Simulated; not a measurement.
The calculation used DFT PBE, scalar-relativistic, plane waves, PAW. All cells share a 420 eV cutoff and Γ-centred k meshes spaced at most about 0.3 Å⁻¹ (about 0.25 or finer for metals, 2π included). No spin polarisation.

All energies are static (0 K, no zero-point motion).

**Question.** Which of these relaxed structures of Zr2Ge2W is the lowest in energy?
A.

```
CELL_PARAMETERS angstrom
4.96108 0.00000 0.00000
-2.48054 4.29642 0.00000
0.00000 0.00000 5.48771
ATOMIC_POSITIONS crystal
Zr 0.33333 0.66667 0.00000
Zr 0.66667 0.33333 0.00000
Ge 0.33333 0.66667 0.50000
Ge 0.66667 0.33333 0.50000
W 0.00000 0.00000 0.00000
```

B.

```
CELL_PARAMETERS angstrom
2.21282 1.27757 6.53376
-2.21282 1.27757 6.53376
0.00000 -2.55514 6.53376
ATOMIC_POSITIONS crystal
Zr 0.27689 0.27689 0.27689
Zr 0.72311 0.72311 0.72311
Ge 0.13322 0.13322 0.13322
Ge 0.86678 0.86678 0.86678
W 0.00000 0.00000 0.00000
```

**Answer.** B. The other, A, lies 0.84 eV/atom higher. Forms: B R-3m; A P6/mmm. Counting Ge atoms around W and Zr (those within 1.25 times the shortest such distance or 1.15 times the sum of covalent radii, 1.27 where that leaves under three; the shortest distance is added where it exceeds 1.18 times the sum of covalent radii): B has Zr 4, W 2; A has Zr 2, W 12 from 4.0 Å. Both come from invented guesses. Even the lowest of the cells shown lies +0.05 eV/atom against the elements.

Spin–orbit coupling, which can matter for W, is left out. Cells relaxed within their symmetry can be saddle points. Some candidate types were left out of the draw beforehand, so a known form may be missing.
